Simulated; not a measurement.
Method: DFT PBE, scalar-relativistic, plane waves, PAW. Cutoff 420 eV, Γ-centred meshes of about 0.25 Å⁻¹ or finer for metals and 0.3 Å⁻¹ for insulators (2π included), Gaussian smearing. No spin polarisation.

All energies are static (0 K, no zero-point motion).

Compare these two cells of Rb₂PbO₂, each relaxed at this level.

A. Space group P-3m1 (No. 164), trigonal, a = 3.877 Å, c = 11.602 Å. Rb is surrounded by 3 O at 2.69 Å and 3 Pb at 3.68 Å; around Pb lie 6 O at 2.65 Å and 6 Rb at 3.68 Å; around O lie 3 Pb at 2.65 Å and 3 Rb at 2.69 Å.

B. Space group P6_3mc (No. 186), hexagonal, a = 4.444 Å, c = 16.081 Å. Around Rb on its first site lie 3 O at 2.66 Å and 3 Pb at 3.82 Å; around Rb on its second site lie 3 O at 2.95 Å and 3 Pb at 3.46 Å; Pb is surrounded by 1 O at 2.12 Å, 3 O at 2.71 Å, 3 Rb at 3.46 Å and 3 Rb at 3.82 Å; O on its first site is surrounded by 3 Pb at 2.71 Å and 3 Rb at 2.95 Å; O on its second site has 1 Pb at 2.12 Å and 3 Rb at 2.66 Å.

Question: Which form is favoured at zero pressure, and by what margin per atom?

Answer: B is lower, by 10 meV/atom. A has space group P-3m1 (No. 164), 30.2 Å³/atom and no gap on its mesh; B has space group P6_3mc (No. 186), 27.5 Å³/atom and a gap of 1.21 eV. Counting O atoms around Pb and Rb (those within 1.25 times the shortest such distance or 1.15 times the sum of covalent radii; the shortest distance is added where it is long for a bond), A has Rb 3, Pb 6 from 2.7 Å and B has Rb 3, Pb 1. Both come from trial cells of a structure search, whose lowest cell (Cmcm, 28.2 Å³/atom) lies 139 meV/atom below the lower of the two.

The k mesh leaves some 4 meV/atom of noise in the energy of each metallic cell. No dispersion correction is applied, so the spacing and binding between layers, chains or molecules are poorly described (P-3m1), and this can change margins and order among such cells. Spin–orbit coupling, which can matter for Pb, is left out. Kohn–Sham gaps at this level usually fall short of measured ones. The missing spin–orbit coupling can work the other way here. With atoms moved at random, B (by 139 meV/atom) fell into a lower structure. A had no clear such test and can be a saddle point. Some candidate types were left out of the draw beforehand, so a known form may be missing.

Wall times, where recorded: PBE cell relaxation (3 runs, 5 to 10 atoms), 44 s to 3.7 min each on one thread; PBE phonon run, 9.2 min on 3 threads. They ran on Arm Neoverse V2. Launch command of the longest: `dft run input.yaml --threads 3 --pin off --max-ram 7680MiB --backend cpu --events-out ev --progress --plain --runs-dir out`. Each time covers all that its run computed. The hosts were shared, so the times are rough. The program was a development build.
